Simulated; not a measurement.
Theory: DFT PBE+D3(BJ), scalar-relativistic, plane waves, PAW. All cells share a 420 eV cutoff and Γ-centred k meshes spaced at most about 0.3 Å⁻¹ (about 0.25 or finer for metals, 2π included). No spin polarisation.

Each guess is relaxed in cell and atoms at zero pressure, on a coarse mesh first where it starts far from rest and then on a converged one. The steps can't lower the symmetry of the start, but it can rise. Energies are static (0 K, no zero-point motion).

Two unrelaxed guesses for Mg₂C:

Guess 1.

```yaml
crystal:
  lattice:
    - [2.79525, 0.00000, 0.00000]
    - [-1.39763, 2.42076, 0.00000]
    - [0.00000, 0.00000, 10.70966]
  atoms:
    - { symbol: Mg, position: [0.00000, 0.00000, 0.00000] }
    - { symbol: Mg, position: [0.33333, 0.66667, 0.19747] }
    - { symbol: Mg, position: [0.66667, 0.33333, 0.69747] }
    - { symbol: Mg, position: [0.00000, 0.00000, 0.50000] }
    - { symbol: C, position: [0.66667, 0.33333, 0.09873] }
    - { symbol: C, position: [0.33333, 0.66667, 0.59873] }
```

Guess 2.

```yaml
crystal:
  lattice:
    - [2.79525, 0.00000, 0.00000]
    - [-1.39763, 2.42076, 0.00000]
    - [0.00000, 0.00000, 5.35483]
  atoms:
    - { symbol: Mg, position: [0.33333, 0.66667, 0.80253] }
    - { symbol: Mg, position: [0.66667, 0.33333, 0.19747] }
    - { symbol: C, position: [0.00000, 0.00000, 0.00000] }
```

Question: Which guess leads to the lower structure, and by how much?

Answer: Guess 1 ends lower, by 148 meV/atom. Guess 1: P6_3mc at 12.1 Å³/atom → P6_3mc at 13.8 Å³/atom; Guess 2: P-3m1 at 12.1 Å³/atom → P-3m1 (anti-cadmium iodide type) at 16.2 Å³/atom. Counting C atoms around Mg (those within 1.25 times the shortest such distance or 1.15 times the sum of covalent radii, 1.27 where that leaves under three; a slash parts the counts of unlike sites), the end of guess 1 has Mg 3/4 and the end of guess 2 has Mg 3. End of guess 1. Conventional cell: a = 3.691 Å, c = 6.994 Å. Around Mg on its first site lie 3 C at 2.21 Å, 3 Mg at 2.68 Å and 3 Mg at 2.84 Å; Mg on its second site has 4 C at 2.36–2.48 Å, 3 Mg at 2.68 Å and 3 Mg at 2.84 Å; C is surrounded by 3 Mg at 2.21 Å and 4 Mg at 2.36–2.48 Å. End of guess 2. Conventional cell: a = 3.488 Å, c = 4.618 Å. Around Mg lie 3 C at 2.22 Å and 3 Mg at 2.75 Å; C has 6 Mg at 2.22 Å.

Ends held by symmetry can be saddle points. Even the lowest of the cells shown lies +0.38 eV/atom against the elements. Some candidate types were left out of the draw beforehand, so a known form may be missing.
